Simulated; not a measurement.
## YbO in the zincblende structure

Computed with an electronic-structure code (plane waves, PAW, 420 eV cutoff): PBE, scalar-relativistic, no spin polarisation, 12×12×12 k-mesh, Gaussian smearing of 0.05 eV. The datasets are the program's generated set soft_2.

```cif
data_structure
_symmetry_space_group_name_H-M 'P 1'
_symmetry_Int_Tables_number 1
_cell_length_a 3.6938
_cell_length_b 3.6938
_cell_length_c 3.6938
_cell_angle_alpha 60.000
_cell_angle_beta 60.000
_cell_angle_gamma 60.000
_cell_volume 35.64
loop_
_atom_site_label
_atom_site_type_symbol
_atom_site_fract_x
_atom_site_fract_y
_atom_site_fract_z
_atom_site_occupancy
Yb1 Yb 0.00000 0.00000 0.00000 1
O1 O 0.25000 0.25000 0.25000 1
```

This is a trial structure; measured cells of the compound in the Crystallography Open Database are in space group Fm-3m (rock salt).

The geometry was relaxed with PBE and stays fixed; the gap of the first row includes a band path, the others are on their meshes. A negative pressure means that the level wants a smaller cell.

```csv
level,k-mesh,gap (eV),P (GPa),f electrons (Löwdin),rough cost (core-min)
PBE,12×12×12,0.21,0.0,13.74,–
```

Question: Give the gap and the pressure for LDA (12×12×12).

Answer: Gap 0.18 eV, pressure -8.0 GPa; cost about 9 core-seconds.

Question: Give the gap and the pressure for r²SCAN (12×12×12, 500 eV).

Answer: Gap 0.33 eV, pressure -2.6 GPa; cost roughly 20 core-seconds.

Question: Give the gap and the pressure for PBEsol (12×12×12).

Answer: Gap 0.18 eV, pressure -4.3 GPa; cost roughly 8 core-seconds.

Question: Give the gap and the pressure for PBE with spin–orbit coupling (12×12×12).

Answer: Gap 0.08 eV (close to the smearing width), pressure -0.4 GPa; cost of the order of 50 core-seconds.

**Reading the ladder.**

To first order a pressure P at this geometry moves the equilibrium volume by ΔV/V ≈ P/B0, with B0 = 87 GPa from PBE's equation of state: PBE with spin–orbit coupling −0.43/87.3 = −0.5 %, about 17.7 Å³/atom; r²SCAN −2.61/87.3 = −3.0 %, about 17.3 Å³/atom; PBEsol −4.34/87.3 = −5.0 %, about 16.9 Å³/atom; LDA −7.97/87.3 = −9.1 %, about 16.2 Å³/atom (from 17.82). These are estimates, not relaxations, and those over 6 % overshoot where the cell shrinks, since it stiffens.

The pressures rise from LDA over PBEsol to PBE. The gradient terms favour an uneven density and so weaken the binding; PBEsol's are smaller than PBE's, and LDA has none.

Gaps under 0.15 eV aren't resolved from a metal at this smearing.

Pressures are a third of the stress tensor's trace; costs are rough, on shared cores (Arm Neoverse V1).
